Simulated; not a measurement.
An input:

```yaml
crystal:
  lattice:
    - [2.6139871847, 0.0, 0.0]
    - [-1.3069935923, 2.2637793071, 0.0]
    - [0.0, 0.0, 4.6859209187]
  atoms:
    - { symbol: V, position: [0.3333333333, 0.6666666667, 0.25] }
    - { symbol: V, position: [0.6666666667, 0.3333333333, 0.75] }
hamiltonian:
  xc: pbe
  pseudopotentials:
    kind: paw
    paw:
      V: "pseudopotentials/V.paw"
basis:
  ecutwfc: 420
  fft_grid_basis: typed
kpoints:
  mp_grid: { grid: [23, 23, 11], shift: [0, 0, 0] }
magnetization:
  spin_polarized: false
scf:
  occupations: { method: fermi_dirac, width: 0.1 }
```

and its output:

```
Engine: dft, x86_64-unknown-linux-gnu
Pseudopotentials: kind: paw
Pseudopotential: V, paw, valence charge 13, recommended cutoff 420 eV (normal) 
Functional definition: PBE
  parameter kappa = 0.804
  parameter beta = 0.06672455060314922
  exchange = pbe_x(kappa = kappa, mu = beta*pi^2/3)
  correlation = pbe_c(beta = beta)
Crystal: 2 atoms, lattice volume = 27.729 Å³
Basis set: ecut = 420 eV, 549 PW (Γ)
Bands: 17, of which v1, the nominal top of the filled ones, is band 13 counted from 1 (12 counted from 0)
Symmetry: 24 space group operations
Space group: P63/mmc (ITA 194), of the structure as read, at distance tolerance 3.0e-5 Å
k-points: 336 of 5819
Non-local potential: V, projectors of the file, l = 0: 3, l = 1: 2, l = 2: 3, l = 3: 1
PAW form: soft (Blöchl's): semilocal exchange-correlation on the pseudo side does not see the compensation charge
PAW one-centre angular grid: V, 590 points (default); XC on 64 Gauss nodes
Initial density: superposition of atomic densities (neutral atoms: chi_scale 0, normalization atom), corrected by the library's trained network
Initial wavefunctions: pseudopotential atomic-orbital guess
Functional: x = pbe(κ = 0.804, μ = 0.2195149727645171), c = pbe(β = 0.06672455060314922)
SCF iter   1: F=—  HF=-5824.373423 eV  |F-HF|=—  |Δ(HF+E_count)|=         —  Δρ=5.17e-3  dr2=5.79e-3  ethr=1.77e-3  ⟨swp⟩=3.8  Hψ=20945  notcnv=0
SCF iter   2: F=—  HF=-5824.372383 eV  |F-HF|=—  |Δ(HF+E_count)|=   1.04e-3  Δρ=2.46e-3  dr2=1.44e-3  ethr=2.23e-5  ⟨swp⟩=1.0  Hψ=8406  notcnv=0
SCF iter   3: F=—  HF=-5824.372038 eV  |F-HF|=—  |Δ(HF+E_count)|=   3.46e-4  Δρ=3.79e-4  dr2=2.15e-5  ethr=5.56e-6  ⟨swp⟩=2.0  Hψ=7251  notcnv=0
SCF iter   4: F=—  HF=-5824.372033 eV  |F-HF|=—  |Δ(HF+E_count)|=   5.01e-6  Δρ=6.92e-5  dr2=7.24e-7  ethr=8.28e-8  ⟨swp⟩=2.8  Hψ=10924  notcnv=0
SCF iter   5: F=—  HF=-5824.372033 eV  |F-HF|=—  |Δ(HF+E_count)|=   5.86e-7  Δρ=3.51e-5  dr2=2.36e-7  ethr=2.78e-9  ⟨swp⟩=2.0  Hψ=9883  notcnv=0
SCF iter   6: F=-5824.372033 eV  HF=-5824.372033 eV  |F-HF|=5.48e-9  |Δ(HF+E_count)|=   8.81e-9  Δρ=5.55e-6  dr2=6.37e-9  ethr=3.85e-10  ⟨swp⟩=2.0  Hψ=11564  notcnv=0
SCF 1 converged in 6 iterations: F = -5824.372033 eV  dr2 = 6.37e-9
SCF converged after 6 iterations
Free energy (F): -5824.372033 eV
Harris-Foulkes:  -5824.372033 eV  (|F-HF|=5.48e-9)
Internal energy: -5824.254410 eV  (E = F + TS)
E sigma→0 (E₀):  -5824.313221 eV
Entropy (-TS):   -0.117624 eV (-58.812 meV/atom)
Fermi energy:    16.339248 eV
--- Per-component energies (eV) ---
  E_band       = -301.497607
  E_kinetic    = 672.037761
  E_local      = -1838.557947  (includes V_loc(G=0)·N_el)
  E_nonlocal   = -90.547470
  E_hartree    = 840.702621
  E_xc         = -260.526662
  E_vxc        = -330.247719  (∫ρ·V_xc dr)
  E_paw        = -2225.535061  (= ΣΔE_a)
  E_vpaw       = -395.583521  (= ΣTr[D̂ρ^β])
  E_aug_tail   = 0.000528  (compensation charges beyond the density's cutoff)
  E_ewald      = -2921.828179
  E_smearing   = -0.117624  (= −TS)
  E_closure    = 0.000000  (closes the sum)
  Σ components = -5824.372033   (vs F -5824.372033, Δ=0.00e0)
```

The run behind this (2 atoms in its input) took 11 s (wall time) on one thread (processor not recorded). The program was a development build.
